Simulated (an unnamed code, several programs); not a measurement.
AlGaN2 as one 8-atom ordering (I4_1/amd) on the rocksalt lattice, relaxed with r2SCAN in the unnamed code (plane waves, PAW): it is tetragonal, I4_1/amd (No. 141); a = 4.129 Å, c = 8.281 Å in the conventional setting, 8.82 Å³ an atom. Al has 6 N at 2.02–2.07 Å; N has 3 Al at 2.02–2.07 Å and 3 Ga at 2.07–2.12 Å; Ga has 6 N at 2.07–2.12 Å. The cell was then scaled with its shape and fractional coordinates held, which makes it stiffer than a relaxed compression. These are computed values for a spin-unpolarised cell that may be hypothetical; none is a measurement.

```tsv
V (Å³/atom)	E (meV/atom)
8.294	28.75
8.824	0.00
9.088	6.14
9.353	23.35
```

(1) Pass a cubic E = c₀ + c₁u + c₂u² + c₃u³, with u = V − 8.890 Å³, through these points.

(2) Where is the minimum, and what bulk modulus follows?

(3) Predict the energy and the pressure at the withheld volume, 8.559 Å³.

Results:

(1) c₀ = 0.40, c₁ = +12.002, c₂ = 89.369, c₃ = -17.7615 (meV and Å³).

(2) dE/du = 0 at u = -0.066, so V₀ = 8.82 Å³. B = V₀ d²E/dV² = 8.82 × (2c₂ + 6c₃u) = 8.82 × 185.757 = 1639 meV/Å³, and 1 meV/Å³ is 0.16022 GPa: 263 GPa. A third-order Birch-Murnaghan fit to all five points gives 8.82 Å³ and 261 GPa.

(3) With u = -0.331: E ≈ 6.86 meV and P = −dE/dV ≈ +8.49 GPa. The run gives 6.80 meV and, from its stress, +8.46 GPa.

Cost: 5 of the runs behind this (r2SCAN single point; inputs of 8 atoms) took 20 to 22 s of wall time each (median 22 s), on 2 threads of Arm Neoverse N1. Launch command: `dft run input.yaml --threads 2 --pin off --max-ram 3686MiB --backend cpu --events-out ev --progress --plain --runs-dir out`. The hosts were shared with other jobs. The unnamed code was a development build.
